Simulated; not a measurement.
# HfSi₃: which arrangement of Hf and Si?

Method: DFT PBE, scalar-relativistic, plane waves, PAW. All cells share a 420 eV cutoff and Γ-centred k meshes spaced at most about 0.3 Å⁻¹ (about 0.25 or finer for metals, 2π included). No spin polarisation.

All energies are static (0 K, no zero-point motion). Each row is a relaxed arrangement of Hf and Si on shared sites of the fcc type. The column n gives the unlike atoms among the 12 nearest shared sites, averaged over those sites; energies count from the lowest row.

```json
{"row": "1", "space group": "Cmmm (No. 65)", "source": "invented", "atoms": "4", "n (of 12)": "4.00", "V (Å³/atom)": "16.18", "gap on mesh (eV)": "0", "ΔE (meV/atom)": "213"}
{"row": "2", "space group": "I4/mmm (No. 139)", "source": "invented", "atoms": "4", "n (of 12)": "6.00", "V (Å³/atom)": "15.82", "gap on mesh (eV)": "0", "ΔE (meV/atom)": "0"}
{"row": "3", "space group": "Pm-3m (No. 221)", "source": "invented", "atoms": "4", "n (of 12)": "6.00", "V (Å³/atom)": "15.69", "gap on mesh (eV)": "0", "ΔE (meV/atom)": "?"}
```

The cell of row 3:

```
CELL_PARAMETERS angstrom
3.97405 0.00000 0.00000
0.00000 3.97405 0.00000
0.00000 0.00000 3.97405
ATOMIC_POSITIONS crystal
Hf 0.00000 0.00000 0.00000
Si 0.00000 0.50000 0.50000
Si 0.50000 0.00000 0.50000
Si 0.50000 0.50000 0.00000
```

Question: Estimate the missing energy, and say where the row ranks.

Answer: 67 meV/atom, above row 2 and below row 1. The energy falls with n on the whole, though n alone doesn't fix it. Rows 2 and 3 share n and still differ by 67 meV/atom, so farther pairs, strain or a change of electronic state count too. Row 3: Around Hf lie 12 Si at 2.81 Å; Si is surrounded by 4 Hf at 2.81 Å and 8 Si at 2.81 Å.

Spin–orbit coupling, which can matter for Hf, is left out. The one arrangement computed on the bcc type lies 0.44 eV/atom higher than the lowest row. Only small cells were tried. Some candidate types were left out of the draw beforehand, so a known form may be missing.

The ordering favours arrangements that keep Hf atoms apart. At this composition, n = 6.00 means that every nearest shared site around Hf holds Si, whereas the Cmmm arrangement retains Hf–Hf contacts and lies highest. The likely reason is the gain from mixing Hf d with Si p states, which Hf–Hf contacts give up. Once those contacts are gone, n can't separate the two remaining arrangements. The tetragonal one probably gains from a different pattern of more distant Hf neighbours and from its freedom to distort, which cubic symmetry denies row 3. Packing density doesn't decide the matter, since the cubic cell is the densest but not the lowest in energy.

In the cubic cell the Si–Si contacts of 2.81 Å are far longer than a normal covalent single bond, so they are weak, and the directional bonding Si usually prefers is largely lost. The ranking therefore identifies the best of these close-packed orderings, but doesn't show that HfSi₃ would resist decomposition into HfSi₂ and elemental Si.
